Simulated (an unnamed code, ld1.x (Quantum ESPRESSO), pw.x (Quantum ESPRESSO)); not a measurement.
**Equation-of-state test of one ultrasoft potential (Ce)**

```json
{
  "Element": "Ce (Z = 58)",
  "Generator": "ld1.x (Quantum ESPRESSO) 7.5",
  "Type": "ultrasoft",
  "Functional": "LDA (PW92)",
  "Relativity": "scalar-relativistic",
  "Frozen core": "[Kr] 4d10",
  "Valence charge": "12",
  "Reference configuration": "4f1 5s2 5p6 5d1 6s1.5 6p0 (charge +0.5)",
  "Partial waves": "5s (bound): rcut 2.60, rcutus 2.95 bohr; 6s (bound): rcut 2.60, rcutus 2.95 bohr; 5p (bound): rcut 2.65, rcutus 3.25 bohr; 6p (bound, empty): rcut 2.65, rcutus 3.25 bohr; 5d (bound): rcut 2.65, rcutus 3.30 bohr; 5d channel at 3.05 Ry: rcut 2.65, rcutus 3.30 bohr; 4f (bound): rcut 1.25, rcutus 1.65 bohr; 4f channel at 1.05 Ry: rcut 1.25, rcutus 1.65 bohr",
  "Local potential": "all-electron potential smoothed inside 1.50 bohr (lloc = -2)",
  "Core correction": "a·sin(br)/r model core inside 1.00 bohr",
  "Augmentation charge": "PSQ, inside the norm-conserving radii"
}
```

Atomic tests: configuration tests: test run stopped at test 1 of 9 (negative rho); lowest eigenvalue of the overlap operator: -0.32 (p channel); it is negative, so in a basis up to 400 Ry S is not positive definite; density cutoff estimated by the generator: 363 Ry.

Crystal test: fcc Ce in pw.x 7.5, no spin, 12³ k-points, Fermi–Dirac smearing 0.01 Ry, cutoffs 70/640 Ry. The lattice is a test structure that the element need not adopt, and mesh and smearing are coarse. Spin polarisation and strong correlation are left out, which matters for this element.

pw.x input:

```
&control
  calculation='scf', prefix='x', pseudo_dir='./', outdir='./tmp', tstress=.true., disk_io='low'
/
&system
  ibrav=0, nat=1, ntyp=1, ecutwfc=70, ecutrho=640, nbnd=14,
  occupations='smearing', smearing='fd', degauss=0.01
/
&electrons
  conv_thr=1e-09, mixing_beta=0.4, electron_maxstep=70
/
ATOMIC_SPECIES
Ce 1.0 Ce.UPF
CELL_PARAMETERS angstrom
  0.00000000 2.26844104 2.26844104
  2.26844104 0.00000000 2.26844104
  2.26844104 2.26844104 0.00000000
ATOMIC_POSITIONS crystal
Ce 0.0000 0.0000 0.0000
K_POINTS automatic
12 12 12 0 0 0
```

```bash
pw.x < Ce.scf.in > Ce.scf.out
```

Problem. How does the run end?

Solution. Failed (cdiaghg: S matrix not positive definite). The atomic test gives a lowest overlap eigenvalue of -0.32 in the p channel. The largest radius (3.30 bohr) exceeds half the bond length (3.03 bohr), so the spheres overlap, which is one possible source of error among others. The ghost test of this file was not conclusive. Its overlap operator is not positive definite. Atomic configuration tests: test run stopped at test 1 of 9 (negative rho). The logarithmic derivative shows an extra or strongly shifted pseudo pole above the reference energy (s near 1.51 Ry). The log shows:

```
Message from routine setup:
     using ibrav=0 with symmetry is DISCOURAGED, use correct ibrav instead
     lattice parameter (alat)  =       6.0624  a.u.
     unit-cell volume          =     157.5466 (a.u.)^3
     number of electrons       =        12.00
     number of Kohn-Sham states=           14
     kinetic-energy cutoff     =      70.0000  Ry
     charge density cutoff     =     640.0000  Ry
     scf convergence threshold =      1.0E-09
     Exchange-correlation= PW
     number of k points=    72  Fermi-Dirac smearing, width (Ry)=  0.0100
     Error in routine cdiaghg (38):
     S matrix not positive definite
```
